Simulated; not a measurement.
Computed with DFT PBE, scalar-relativistic, plane waves, PAW, and for the lanthanide a 4f-in-core norm-conserving potential. Each cell gets a short relaxation within its symmetry: 630 eV, a coarse mesh through Γ, smearing of 0.2 eV, at most 16 steps to 0.08 eV/Å and 0.8 GPa. No spin polarisation. Energies are free energies per atom, good to about 0.1 eV/atom between metallic cells, end volumes are rough, and groups of ends are read at 0.1 Å.

These relaxed cells of DyBe both derive from the bcc lattice, more or less distorted, and differ in how Dy and Be are arranged on its sites.

Cell 1.

```
Dy Be
1.0
     0.00000    3.39290    3.39290
     3.39290    0.00000    3.39290
     3.39290    3.39290    0.00000
Dy Be
2 2
Direct
  0.00000 0.00000 0.00000
  0.25000 0.25000 0.25000
  0.50000 0.50000 0.50000
  0.75000 0.75000 0.75000
```

Cell 2.

```
Dy Be
1.0
     3.39248    0.00000    0.00000
     0.00000    3.39248    0.00000
     0.00000    0.00000    3.39248
Dy Be
1 1
Direct
  0.00000 0.00000 0.00000
  0.50000 0.50000 0.50000
```

**Question.** Which of the two orders is favoured, and by what margin per atom?

**Answer.** Cell 2 (Pm-3m) is lower; cell 1 (Fd-3m) lies about 0.54 eV/atom higher. Cell 2, 19.5 Å³/atom: around Dy lie 8 Be at 2.94 Å and 6 Dy at 3.39 Å; Be has 8 Dy at 2.94 Å and 6 Be at 3.39 Å. Cell 1, 19.5 Å³/atom: Dy is surrounded by 4 Be at 2.94 Å, 4 Dy at 2.94 Å and 6 Be at 3.39 Å; around Be lie 4 Be at 2.94 Å, 4 Dy at 2.94 Å and 6 Dy at 3.39 Å.

Cells relaxed within their symmetry can be saddle points. Other orderings may lie lower.

The lanthanide is trivalent by construction, without f bands, f moments or other valences.

Run times: of two of the runs behind this (PBE cell relaxation; inputs of 2 to 4 atoms), the shorter took 7.6 s of wall time and the longer 11 s, on one thread of Intel Xeon Platinum 8375C (Ice Lake). Launch command: `dft run input.yaml --threads 1 --pin off --max-ram 2816MiB --backend cpu --events-out ev --progress --plain --runs-dir out`. The hosts were shared with other jobs. The program was a development build.
